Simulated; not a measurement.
LaP (zincblende structure)

Level of theory: DFT, PBE, scalar-relativistic, no spin polarisation; plane waves to 420 eV with PAW datasets, 10×10×10 k-mesh, Gaussian smearing of 0.05 eV; PAW files: the program's generated set soft_2.

```cif
data_structure
_symmetry_space_group_name_H-M 'P 1'
_symmetry_Int_Tables_number 1
_cell_length_a 4.6864
_cell_length_b 4.6864
_cell_length_c 4.6864
_cell_angle_alpha 60.000
_cell_angle_beta 60.000
_cell_angle_gamma 60.000
_cell_volume 72.78
loop_
_atom_site_label
_atom_site_type_symbol
_atom_site_fract_x
_atom_site_fract_y
_atom_site_fract_z
_atom_site_occupancy
La1 La 0.00000 0.00000 0.00000 1
P1 P 0.25000 0.25000 0.25000 1
```

This is a trial structure; measured cells of the compound in the Crystallography Open Database are in space group Fm-3m (rock salt).

The geometry was relaxed with PBE and stays fixed; the gap of the first row includes a band path, the others are on their meshes. A negative pressure means that the level wants a smaller cell.

```
                       level            k-mesh  gap (eV)  P (GPa)  f electrons (Löwdin)  rough cost (core-min)
                         PBE          10×10×10      1.53     -0.1                  0.19                      –
                      r²SCAN  10×10×10, 500 eV      1.75      0.1                  0.17                   0.22
                      PBEsol          10×10×10      1.44     -1.7                  0.19                   0.08
PBE with spin–orbit coupling          10×10×10      1.45     -0.1                  0.19                    0.4
                       HSE06             4×4×4      2.11     -0.2                  0.13                    0.4
```

Give the gap and the pressure for LDA (10×10×10).

Gap 1.39 eV, pressure -2.7 GPa; cost of the order of 5 core-seconds.

**Why the levels differ.**

To first order a pressure P at this geometry moves the equilibrium volume by ΔV/V ≈ P/B0, with B0 = 46 GPa from PBE's equation of state: PBEsol −1.69/46.3 = −3.7 %, about 35.1 Å³/atom; LDA −2.74/46.3 = −5.9 %, about 34.2 Å³/atom; HSE06 −0.19/46.3 = −0.4 %, about 36.2 Å³/atom (from 36.39). These are estimates, not relaxations.

The pressures rise from LDA over PBEsol to PBE. The gradient terms favour an uneven density and so weaken the binding; PBEsol's are smaller than PBE's, and LDA has none.

Spin–orbit coupling narrows the gap on the mesh by 0.08 eV: it mixes and splits the levels near the band edges, and the outer parts move into the gap.

HSE06 widens the gap from 1.53 to 2.11 eV (meshes differ): its quarter of short-range exact exchange removes part of the self-interaction that holds occupied states too high in PBE.

Semilocal functionals underestimate band gaps, commonly by a third or more.

The hybrid's mesh is coarser. The hybrid's pressure is less tightly converged. Pressures are a third of the stress tensor's trace; costs are rough, on shared cores (Arm Neoverse V2).
